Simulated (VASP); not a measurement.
# BeS: band structure

BeS, F-43m (no. 216), 2 atoms in the cell. TB-mBJ; PAW potentials S, Be (PBE set).

What the run is for: bands; k points a path segment: 32; Route: KPOINTS_OPT.

## Input

INCAR.step1:
```
SYSTEM = BeS
  ISMEAR = 0
  SIGMA = 0.03
  LWAVE = .True.
  LCHARG = .False.
  NBANDS = 26
  PREC = Accurate
  LASPH = .True.
  LREAL = .False.
  ALGO = Normal
  EDIFF = 1E-7
  NELM = 120
  GGA_COMPAT = .False.
  ENCUT = 520
  EFERMI = MIDGAP
  GGA = PE
```

INCAR.step2, as INCAR.step1 but for:
```
- LWAVE = .True.
- GGA = PE
+ METAGGA = MBJ
+ LWAVE = .False.
+ LMIXTAU = .True.
+ ISTART = 1
```

KPOINTS:
```
Automatic mesh
0
Gamma
  10 10 10
  0 0 0
```

KPOINTS_OPT:
```
path GXWKGLUWLK,UX
32
line-mode
reciprocal
 0.0000000000  0.0000000000  0.0000000000  G
 0.5000000000  0.0000000000  0.5000000000  X

 0.5000000000  0.0000000000  0.5000000000  X
 0.5000000000  0.2500000000  0.7500000000  W

 0.5000000000  0.2500000000  0.7500000000  W
 0.3750000000  0.3750000000  0.7500000000  K

 0.3750000000  0.3750000000  0.7500000000  K
 0.0000000000  0.0000000000  0.0000000000  G

 0.0000000000  0.0000000000  0.0000000000  G
 0.5000000000  0.5000000000  0.5000000000  L

 0.5000000000  0.5000000000  0.5000000000  L
 0.6250000000  0.2500000000  0.6250000000  U

 0.6250000000  0.2500000000  0.6250000000  U
 0.5000000000  0.2500000000  0.7500000000  W

 0.5000000000  0.2500000000  0.7500000000  W
 0.5000000000  0.5000000000  0.5000000000  L

 0.5000000000  0.5000000000  0.5000000000  L
 0.3750000000  0.3750000000  0.7500000000  K

 0.6250000000  0.2500000000  0.6250000000  U
 0.5000000000  0.0000000000  0.5000000000  X
```

POSCAR:
```
BeS
1.0
    0.0000000000      2.4250000000      2.4250000000
    2.4250000000      0.0000000000      2.4250000000
    2.4250000000      2.4250000000      0.0000000000
S Be
1 1
Direct
    0.7500000000      0.7500000000      0.7500000000
    0.0000000000      0.0000000000      0.0000000000
```

Commands (each step's output is kept before the next begins):
```
cat potpaw_PBE.64/S/POTCAR potpaw_PBE.64/Be/POTCAR > POTCAR
cp INCAR.step1 INCAR
mpirun -np 1 vasp_std > vasp.out
cp INCAR.step2 INCAR
mpirun -np 1 vasp_std > vasp.out
```

## Result

- Smallest gap over path and mesh (eV): 4.351
- Fermi level (eV): 5.971

VASP 6.6.1 took 419 s on 1 core (AMD EPYC 7R43 (Zen 3)), a shared host.
